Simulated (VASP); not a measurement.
# NaF in VASP: work function with PBEsol

Aim: the work function of NaF with PBEsol.

Program: VASP 6.6.1. These are calculated values, not measurements. Logs are shortened: lines on timing, memory, paths and dates and some standing lists are left out, and cuts for length are marked.

## (1) The slab as given

The cell holds a slab with vacuum, 12 atoms: a = 3.273 Å, b = 3.273 Å, c = 25.570 Å, α = 90.00°, β = 90.00°, γ = 90.00°.

The cell was built by a generator and needn't be a form met in nature.

## (2) Work function, PBEsol

Input file INCAR:

```
SYSTEM = NaF
  PREC = Accurate
  ENCUT = 520
  EDIFF = 1E-7
  ISMEAR = 0
  SIGMA = 0.03
  LREAL = .False.
  LASPH = .True.
  NELM = 100
  ALGO = Normal
  ISIF = 2
  LWAVE = .False.
  LCHARG = .True.
  LDIPOL = .True.
  IDIPOL = 3
  DIPOL = 0.5 0.5 0.500
  GGA = PS
  LVHAR = .True.
  LVACPOTAV = .True.
  KPAR = 4
```

Input file KPOINTS:

```
Automatic mesh
0
Gamma
  8 8 1
  0 0 0
```

Input file POSCAR:

```
NaF                                     
1.0
    3.2725609000      0.0000000000      0.0000000000
    0.0000000000      3.2725609000      0.0000000000
    0.0000000000      0.0000000000     25.5702500000
  Na              F             
     6     6
Direct
     0.0000000000000000    0.0000000000000000    0.2741925842360448
     0.5000000000000000    0.5000000000000000    0.3640823063707550
     0.0000000000000000    0.0000000000000000    0.4547320076101112
     0.5000000000000000    0.5000000000000000    0.5452679923898889
     0.0000000000000000    0.0000000000000000    0.6359176936292450
     0.5000000000000000    0.5000000000000000    0.7258074157639552
     0.5000000000000000    0.5000000000000000    0.2732873284694902
     0.0000000000000000    0.0000000000000000    0.3642446060366539
     0.5000000000000000    0.5000000000000000    0.4547448683573084
     0.0000000000000000    0.0000000000000000    0.5452551316426917
     0.5000000000000000    0.5000000000000000    0.6357553939633461
     0.0000000000000000    0.0000000000000000    0.7267126715305098
```

Potentials or basis: VASP PAW PBE potentials, release 64 (Na_pv, F).

Launch:

```sh
> cat potpaw_PBE.64/Na_pv/POTCAR potpaw_PBE.64/F/POTCAR > POTCAR
> mpirun -np 4 vasp_std > vasp.out
```

OUTCAR:

```text
SYSTEM = NaF
   PREC = Accurate
   ENCUT = 520
   EDIFF = 1E-7
   ISMEAR = 0
   LREAL = .False.
   LASPH = .True.
   NELM = 100
   ISIF = 2
   GGA = PS

 ion  position               nearest neighbor table
   1  0.000  0.000  0.274-   8 2.30   7 2.31   7 2.31   7 2.31   7 2.31
   2  0.500  0.500  0.364-   8 2.31   8 2.31   8 2.31   8 2.31   9 2.32   7 2.32
   3  0.000  0.000  0.455-   8 2.31   9 2.31   9 2.31   9 2.31   9 2.31  10 2.31
   4  0.500  0.500  0.545-  11 2.31  10 2.31  10 2.31  10 2.31  10 2.31   9 2.31
   5  0.000  0.000  0.636-  11 2.31  11 2.31  11 2.31  11 2.31  10 2.32  12 2.32
   6  0.500  0.500  0.726-  11 2.30  12 2.31  12 2.31  12 2.31  12 2.31
   7  0.500  0.500  0.273-   1 2.31   1 2.31   1 2.31   1 2.31   2 2.32
   8  0.000  0.000  0.364-   1 2.30   3 2.31   2 2.31   2 2.31   2 2.31   2 2.31
   9  0.500  0.500  0.455-   3 2.31   3 2.31   3 2.31   3 2.31   4 2.31   2 2.32
  10  0.000  0.000  0.545-   4 2.31   4 2.31   4 2.31   4 2.31   3 2.31   5 2.32
  11  0.500  0.500  0.636-   6 2.30   4 2.31   5 2.31   5 2.31   5 2.31   5 2.31
  12  0.000  0.000  0.727-   6 2.31   6 2.31   6 2.31   6 2.31   5 2.32

  LATTYP: Found a simple tetragonal cell.
 ALAT       =     3.2725609000
 C/A-ratio  =     7.8135291539

  Lattice vectors:

 A1 = (   3.2725609000,   0.0000000000,   0.0000000000)
 A2 = (   0.0000000000,   3.2725609000,   0.0000000000)
 A3 = (   0.0000000000,   0.0000000000,  25.5702500000)

Analysis of symmetry for initial positions (statically):
=====================================================================
 Subroutine PRICEL returns:
 Original cell was already a primitive cell.

 Routine SETGRP: Setting up the symmetry group for a
 simple tetragonal supercell.

 Subroutine GETGRP returns: Found 16 space group operations
 (whereof  8 operations were pure point group operations)
 out of a pool of 16 trial point group operations.

The static configuration has the point symmetry C_4v.
 The point group associated with its full space group is D_4h.

Analysis of symmetry for dynamics (positions and initial velocities):
=====================================================================
 Subroutine PRICEL returns:
 Original cell was already a primitive cell.

 Routine SETGRP: Setting up the symmetry group for a
 simple tetragonal supercell.

 Subroutine GETGRP returns: Found 16 space group operations
 (whereof  8 operations were pure point group operations)
 out of a pool of 16 trial point group operations.

The dynamic configuration has the point symmetry C_4v.
 The point group associated with its full space group is D_4h.

 Subroutine INISYM returns: Found 16 space group operations
 (whereof  8 operations are pure point group operations),
 and found     1 'primitive' translations

----------------------------------------------------------------------------------------

                                     Primitive cell

  volume of cell :     273.8486

  direct lattice vectors                    reciprocal lattice vectors
     3.272560900  0.000000000  0.000000000     0.305571090  0.000000000  0.000000000
     0.000000000  3.272560900  0.000000000     0.000000000  0.305571090  0.000000000
     0.000000000  0.000000000 25.570250000     0.000000000  0.000000000  0.039107948

  length of vectors
     3.272560900  3.272560900 25.570250000     0.305571090  0.305571090  0.039107948

  position of ions in fractional coordinates (direct lattice)
     0.000000000  0.000000000  0.274192584
     0.500000000  0.500000000  0.364082306
     0.000000000  0.000000000  0.454732008
     0.500000000  0.500000000  0.545267992
     0.000000000  0.000000000  0.635917694
     0.500000000  0.500000000  0.725807416
     0.500000000  0.500000000  0.273287328
     0.000000000  0.000000000  0.364244606
     0.500000000  0.500000000  0.454744868
     0.000000000  0.000000000  0.545255132
     0.500000000  0.500000000  0.635755394
     0.000000000  0.000000000  0.726712672

  ion indices of the primitive-cell ions
   primitive index   ion index
                 1           1
                 2           2
                 3           3
                 4           4
                 5           5
                 6           6
                 7           7
                 8           8
                 9           9
                10          10
                11          11
[... 25 lines left out ...]

 Found     15 irreducible k-points:

 Following reciprocal coordinates:
            Coordinates               Weight
  0.000000  0.000000  0.000000      1.000000
  0.125000  0.000000  0.000000      4.000000
  0.250000  0.000000  0.000000      4.000000
  0.375000  0.000000  0.000000      4.000000
  0.500000  0.000000  0.000000      2.000000
  0.125000  0.125000  0.000000      4.000000
  0.250000  0.125000  0.000000      8.000000
  0.375000  0.125000  0.000000      8.000000
  0.500000  0.125000  0.000000      4.000000
  0.250000  0.250000  0.000000      4.000000
  0.375000  0.250000  0.000000      8.000000
  0.500000  0.250000  0.000000      4.000000
  0.375000  0.375000  0.000000      4.000000
  0.500000  0.375000  0.000000      4.000000
  0.500000  0.500000  0.000000      1.000000
   k-points           NKPTS =     15   k-points in BZ     NKDIM =     15   number of bands    NBANDS=     50
   number of dos      NEDOS =    301   number of ions     NIONS =     12
   total plane-waves  NPLWV = 110592
   dimension x,y,z NGX =    24 NGY =   24 NGZ =  192
   dimension x,y,z NGXF=    48 NGYF=   48 NGZF=  384
   ions per type =               6   6
   NGX,Y,Z   is equivalent  to a cutoff of  12.19, 12.19, 12.48 a.u.
   NGXF,Y,Z  is equivalent  to a cutoff of  24.38, 24.38, 24.97 a.u.
 SYSTEM =  NaF
   PREC   = accura    normal or accurate (medium, high low for compatibility)
   ISTART =      0    job   : 0-new  1-cont  2-samecut
   ICHARG =      2    charge: 1-file 2-atom 10-const
   ISPIN  =      1    spin polarized calculation?
   LNONCOLLINEAR =      F non collinear calculations
   LSORBIT =      F    spin-orbit coupling
   LASPH  =      T    aspherical Exc in radial PAW
   ENCUT  =  520.0 eV  38.22 Ry    6.18 a.u.   6.08  6.08 47.54*2*pi/ulx,y,z
   NELM   =    100;   NELMIN=  2; NELMDL= -5     # of ELM steps
   EDIFF  = 0.1E-06   stopping-criterion for ELM
   LREAL  =      F    real-space projection
   EDIFFG = 0.1E-05   stopping-criterion for IOM
   NSW    =      0    number of steps for IOM
   IBRION =     -1    ionic relax: 0-MD 1-quasi-New 2-CG
   NFREE  =      0    steps in history (QN), initial steepest desc. (CG)
   ISIF   =      2    stress and relaxation
   ISYM   =      2    0-nonsym 1-usesym 2-fastsym
   POTIM  = 0.5000    time-step for ionic-motion
   TEBEG  =    0.0;   TEEND  =   0.0 temperature during run
   PSTRESS=    0.0 pullay stress
   NELECT =      84.0000    total number of electrons
   NUPDOWN=      -1.0000    fix difference up-down
   EMIN   =  10.00;   EMAX   =-10.00  energy-range for DOS
   EFERMI =   0.00;   METHOD = LEGACY
   ISMEAR =     0;   SIGMA  =   0.03  broadening in eV -4-tet -1-fermi 0-gaus
   EFERMI_NEDOS =   21; number of points for ismear=-14 and -15
   IALGO  =     38    algorithm
   IMIX   =      4    mixing-type and parameters
     AMIX     =   0.40;   BMIX     =  1.00
     AMIX_MAG =   1.60;   BMIX_MAG =  1.00
  volume/ion in A,a.u.               =      22.82       154.00
  Fermi-wavevector in a.u.,A,eV,Ry     =   1.104073  2.086395 16.585191  1.218977
  Thomas-Fermi vector in A             =   2.240540
   LORBIT       =      0    0 simple, 1 ext, 2 COOP (PROOUT), +10 PAW based schemes
   GGA     = PS    functional components
   LHFCALC =     F    Hartree Fock is set to
   AEXX    =    0.0000 exact exchange contribution
   IVDW    =     0    specifies the selected vdW correction
   LEPSILON=     F    determine dielectric tensor
   LRPA    =     F    only Hartree local field effects (RPA)
 non-spin polarized calculation
 Gauss-broadening in eV      SIGMA  =   0.03
  energy-cutoff  :      520.00
  volume of cell :      273.85
 maximum number of plane-waves:      7416
   NGX = 13   NGY = 13   NGZ = 95

 dipolmoment           0.000000      0.000000     -0.000000 electrons x Angstroem

 number of electron      83.9999957 magnetization

 dipolmoment           0.000000      0.000000      0.000000 electrons x Angstroem

 Free energy of the ion-electron system (eV)
  ---------------------------------------------------
  ext. energy  EPLUGINS =         0.00000000
  ---------------------------------------------------
  free energy    TOTEN  =       -52.21556927 eV

  energy without entropy =      -52.21556927  energy(sigma->0) =      -52.21556927

 E-fermi :  -4.1128     XC(G=0):  -5.4489

 val. band max:       -4.2607367016   @ k =   0.0000   0.0000   0.0000
 cond. band min:       1.5513900888   @ k =   0.0000   0.0000   0.0000
 fundamental gap:      5.8121267904
 Fermi energy:        -4.1128403798

 k-point     1 :       0.0000    0.0000    0.0000
  band No.  band energies     occupation
      1     -23.7065      2.00000
      2     -23.6992      2.00000
      3     -23.5564      2.00000
      4     -23.5389      2.00000
      5     -23.3948      2.00000
      6     -23.3948      2.00000
[... 784 lines left out ...]
     49       8.7011      0.00000
     50       8.7301      0.00000

------------------------ aborting loop because EDIFF is reached ----------------------------------------

  FORCE on cell =-STRESS in cart. coord.  units (eV):
  Direction    XX          YY          ZZ          XY          YZ          ZX
  --------------------------------------------------------------------------------------
  -------------------------------------------------------------------------------------
  Total       -1.0971625     -1.0971625     -0.1226081      0.0000000      0.0000000      0.0000000
  in kB       -6.4190549     -6.4190549     -0.7173303      0.0000000      0.0000000      0.0000000
  external PRESSURE =      -4.5184801 kB  Pullay stress =       0.0000000 kB

 VOLUME and BASIS-vectors are now :
 -----------------------------------------------------------------------------
  energy-cutoff  :      520.00
  volume of cell :      273.85
      direct lattice vectors                 reciprocal lattice vectors
     3.272560900  0.000000000  0.000000000     0.305571090  0.000000000  0.000000000
     0.000000000  3.272560900  0.000000000     0.000000000  0.305571090  0.000000000
     0.000000000  0.000000000 25.570250000     0.000000000  0.000000000  0.039107948

 POSITION                                       TOTAL-FORCE (eV/Angst)
 -----------------------------------------------------------------------------------
      0.00000      0.00000      7.01117         0.000000     -0.000000     -0.004544
      1.63628      1.63628      9.30968         0.000000      0.000000     -0.002348
      0.00000      0.00000     11.62761         0.000000     -0.000000      0.002570
      1.63628      1.63628     13.94264         0.000000      0.000000     -0.002570
      0.00000      0.00000     16.26057        -0.000000     -0.000000      0.002348
      1.63628      1.63628     18.55908        -0.000000     -0.000000      0.004544
      1.63628      1.63628      6.98803        -0.000000     -0.000000     -0.002614
      0.00000      0.00000      9.31383         0.000000     -0.000000     -0.006321
      1.63628      1.63628     11.62794         0.000000      0.000000     -0.006879
      0.00000      0.00000     13.94231         0.000000     -0.000000      0.006879
      1.63628      1.63628     16.25642         0.000000     -0.000000      0.006321
      0.00000      0.00000     18.58222         0.000000     -0.000000      0.002614
 -----------------------------------------------------------------------------------
    total drift:                                0.000000     -0.000000      0.000000

  FREE ENERGIE OF THE ION-ELECTRON SYSTEM (eV)
  ---------------------------------------------------
  free  energy   TOTEN  =       -52.2155692730 eV

  energy  without entropy=      -52.2155692730  energy(sigma->0) =      -52.21556927

 vacuum level on the upper side and lower side of the slab         2.563         2.563
```

It took 58 s on 4 MPI ranks of Intel Xeon 6975P-C (Granite Rapids), shared host; peak memory 0.4 GiB.

What came out:

* Free energy: -52.2156 eV
* Largest force: 0.007 eV/Å
* Band gap on the k mesh: 5.81 eV, direct
* Ionisation potential of the upper face: 6.82 eV

Forces in eV/Å, atoms in the order of the input:
```
Na   0.000  0.000 -0.005
Na   0.000  0.000 -0.002
Na   0.000  0.000  0.003
Na   0.000  0.000 -0.003
Na   0.000  0.000  0.002
Na   0.000  0.000  0.005
F    0.000  0.000 -0.003
F    0.000  0.000 -0.006
F    0.000  0.000 -0.007
F    0.000  0.000  0.007
F    0.000  0.000  0.006
F    0.000  0.000  0.003
```

Levels at points of the mesh, in eV from the valence-band top:
```
           k point  band 40  band 41  band 42  band 43  band 44  band 45
(0.00, 0.00, 0.00)    -0.01     0.00     0.00     5.81     5.90     6.57
(0.50, 0.00, 0.00)    -0.22    -0.10    -0.10     9.33     9.33     9.56
(0.50, 0.50, 0.00)    -0.48    -0.17    -0.17    12.15    12.15    12.66
```

Caveat: the PAW data sets were made with another functional, which shifts forces and pressure a little.
